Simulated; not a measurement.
Computed with DFT PBE, scalar-relativistic, plane waves, PAW. Cutoff 420 eV, Γ-centred meshes of about 0.25 Å⁻¹ or finer for metals and 0.3 Å⁻¹ for insulators (2π included), Gaussian smearing. No spin polarisation.

These are static total energies at zero pressure.

Compare these two cells of HfH3Cl, each relaxed at this level.

1.

```cif
data_structure
_symmetry_space_group_name_H-M 'P1'
_symmetry_Int_Tables_number 1
_cell_length_a 3.1622
_cell_length_b 3.7299
_cell_length_c 6.8691
_cell_angle_alpha 99.794
_cell_angle_beta 97.763
_cell_angle_gamma 90.012
_cell_volume 79.08
loop_
_atom_site_label
_atom_site_type_symbol
_atom_site_symmetry_multiplicity
_atom_site_Wyckoff_symbol
_atom_site_fract_x
_atom_site_fract_y
_atom_site_fract_z
_atom_site_occupancy
Hf1 Hf 1 a 0.99988 0.98777 0.10149 1
H1 H 1 a 0.03231 0.52286 0.21188 1
H2 H 1 a 0.55489 0.96409 0.28891 1
H3 H 1 a 0.49509 0.26778 0.08501 1
Cl1 Cl 1 a 0.41783 0.69750 0.82271 1
```

2.

```cif
data_structure
_symmetry_space_group_name_H-M 'P4mm'
_symmetry_Int_Tables_number 99
_cell_length_a 3.5031
_cell_length_b 3.5031
_cell_length_c 4.2243
_cell_angle_alpha 90.000
_cell_angle_beta 90.000
_cell_angle_gamma 90.000
_cell_volume 51.84
loop_
_atom_site_label
_atom_site_type_symbol
_atom_site_symmetry_multiplicity
_atom_site_Wyckoff_symbol
_atom_site_fract_x
_atom_site_fract_y
_atom_site_fract_z
_atom_site_occupancy
Hf1 Hf 1 b 0.50000 0.50000 0.65932 1
H1 H 2 c 0.00000 0.50000 0.45432 1
H2 H 1 b 0.50000 0.50000 0.17943 1
Cl1 Cl 1 a 0.00000 0.00000 0.94281 1
```

**Question.** Which is lower in energy, and by how much?

**Answer.** Cell 1 is lower, by 9 meV/atom. Cell 1 has space group P1 (No. 1), 15.8 Å³/atom and a gap of 1.98 eV on its mesh; cell 2 has space group P4mm (No. 99), 10.4 Å³/atom and a gap of 1.18 eV. Counting Cl or H atoms around Hf (for each partner element, those within 1.25 times its shortest distance or 1.15 times the sum of covalent radii, where it is the nearest in units of that sum or under 1.3), cell 1 has Hf 8 and cell 2 has Hf 10. In cell 1, around Hf lie 6 H at 1.91–2.04 Å, 2 Cl at 2.56 Å, 2 H at 3.10 Å and 2 Hf at 3.16 Å; H on its first site is surrounded by 2 H at 1.97 Å, 2 Hf at 2.00–2.01 Å and 2 H at 2.28 Å; around Cl lie 2 H at 2.53–2.60 Å and 2 Hf at 2.56 Å; 2 more sites not described. In cell 2, Hf has 5 H at 1.95–2.03 Å, 1 H at 2.20 Å and 4 Cl at 2.75 Å; H on a site of symmetry 2mm is surrounded by 2 Hf at 1.95 Å, 2 H at 2.10 Å, 4 H at 2.48 Å and 4 Cl at 2.71–2.78 Å; Cl is surrounded by 12 H at 2.67–2.78 Å and 4 Hf at 2.75 Å; 1 more site not described. Both come from trial cells of a structure search, whose lowest cell (P1, 13.3 Å³/atom) lies 69 meV/atom below the lower of the two.

No dispersion correction is applied, so the spacing and binding between layers, chains or molecules are poorly described (P1), and this can change margins and order among such cells. These runs have no spin–orbit coupling, which can matter for Hf. Kohn–Sham gaps at this level usually fall short of measured ones. With hydrogen, zero-point motion can shift such differences by 10 meV/atom or more. With atoms moved at random, cell 2 (by 15 meV/atom) fell into a lower structure and cell 1 came back. Some candidate types were left out of the draw beforehand, so a known form may be missing.

Timing: 3 of the runs behind this (PBE cell relaxation; inputs of 5 to 10 atoms) took 23 s to 15 min of wall time each, on one thread of Intel Xeon 6975P-C (Granite Rapids). Launch command: `dft run input.yaml --threads 1 --pin off --max-ram 2560MiB --backend cpu --events-out ev --progress --plain --runs-dir out`. The hosts were shared with other jobs. The program was a development build.
